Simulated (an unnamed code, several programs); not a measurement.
An ordered 4-atom cell of In₂SbAs on the wurtzite lattice (P3m1), relaxed with PBE in the unnamed code (plane waves, PAW): it is trigonal, P3m1 (No. 156); a = 4.527 Å, c = 7.443 Å in the conventional setting, 33.03 Å³ an atom. As is surrounded by 4 In at 2.69–2.74 Å; Sb is surrounded by 4 In at 2.82–2.88 Å; In is surrounded by 1 As at 2.69 Å and 3 Sb at 2.82 Å; In is surrounded by 3 As at 2.74 Å and 1 Sb at 2.88 Å. The cell was then scaled with its shape and fractional coordinates held, which makes it stiffer than a relaxed compression. Values at 0 K without nuclear motion; spin polarisation is off, and the phase may be a hypothetical one.

```tsv
V (Å³/atom)	E (meV/atom)
31.051	17.27
33.033	0.00
34.024	3.68
35.015	13.82
```

Task: Pass a cubic E = c₀ + c₁u + c₂u² + c₃u³, with u = V − 33.281 Å³, through these points.

Result: c₀ = 0.24, c₁ = +1.934, c₂ = 3.790, c₃ = -0.2248 (meV and Å³).

Task: Where is the minimum, and what bulk modulus follows?

Result: dE/du = 0 at u = -0.250, so V₀ = 33.03 Å³. B = V₀ d²E/dV² = 33.03 × (2c₂ + 6c₃u) = 33.03 × 7.916 = 261 meV/Å³, and 1 meV/Å³ is 0.16022 GPa: 42 GPa. A third-order Birch-Murnaghan fit to all five points gives 33.03 Å³ and 41 GPa.

Task: Predict the energy and the pressure at the withheld volume, 32.042 Å³.

Result: With u = -1.239: E ≈ 4.09 meV and P = −dE/dV ≈ +1.36 GPa. The run gives 4.03 meV and, from its stress, +1.35 GPa.

Run times: 5 of the runs behind this (PBE single point; inputs of 4 atoms) took 4.8 to 5.3 s of wall time each (median 5.1 s), on 2 threads of Intel Xeon Platinum 8259CL (Skylake/Cascade Lake). Launch command: `dft run input.yaml --threads 2 --pin off --max-ram 2764MiB --backend cpu --events-out ev --progress --plain --runs-dir out`. The hosts were shared with other jobs. The unnamed code was a development build.
